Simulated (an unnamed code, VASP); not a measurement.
## MgSe: VASP beside the unnamed code

```xyz
2
Lattice="3.5910 0.0000 0.0000 -1.7955 3.1099 0.0000 0.0000 0.0000 3.4592" Properties=species:S:1:pos:R:3 pbc="T T T"
Mg    0.0000    2.0733    1.7296
Se    0.0000    0.0000    0.0000
```

Alike in both runs: task relaxation of cell and atoms; functional PBE; k mesh 6 × 6 × 6; occupations gaussian, width 0.1 eV; no spin polarisation.

|  | VASP | unnamed code |
| --- | --- | --- |
| version | VASP 6.6.1 | unnamed code |
| potentials or method | VASP PAW PBE potentials, release 64 (Mg, Se) | scalar-relativistic, plane waves, PAW |
| plane-wave cutoff (eV) | 600 | 420 |
| valence electrons in the cell | 8 | 26 |

|  | VASP | unnamed code | unnamed code less VASP |
| --- | --- | --- | --- |
| gap on the k mesh at the Fermi level, each at its own relaxed structure (eV) | 0.43 | 0.45 | +0.020 |
| relaxed volume (Å³/atom) | 21.85 | 21.89 | +0.041 |
| relaxed cell length with the largest relative difference (Å) | 3.805 | 3.809 | +0.0037 |
| energy change over the relaxation (meV/atom) | -72 | -74 | -1.7 |

The two sets of potentials don't hold the same shells in valence.

A k mesh can miss the band edges.

Run times:

|  | VASP | unnamed code |
| --- | --- | --- |
| wall time | not given | 10 s |
| run on | 1 core | 1 thread |
| processor | Intel Xeon Platinum 8488C (Sapphire Rapids) | Arm Neoverse V1 |
| launch command | `mpirun -np 1 vasp_std > vasp.out` | `dft run input.yaml --threads 1 --pin off --max-ram 2048MiB --backend cpu --events-out ev --progress --plain --runs-dir out` |

Each time is that of a single run on a shared host, so it is rough. The unnamed code's time covers its whole relaxation, of 5 steps. The unnamed code was a development build.
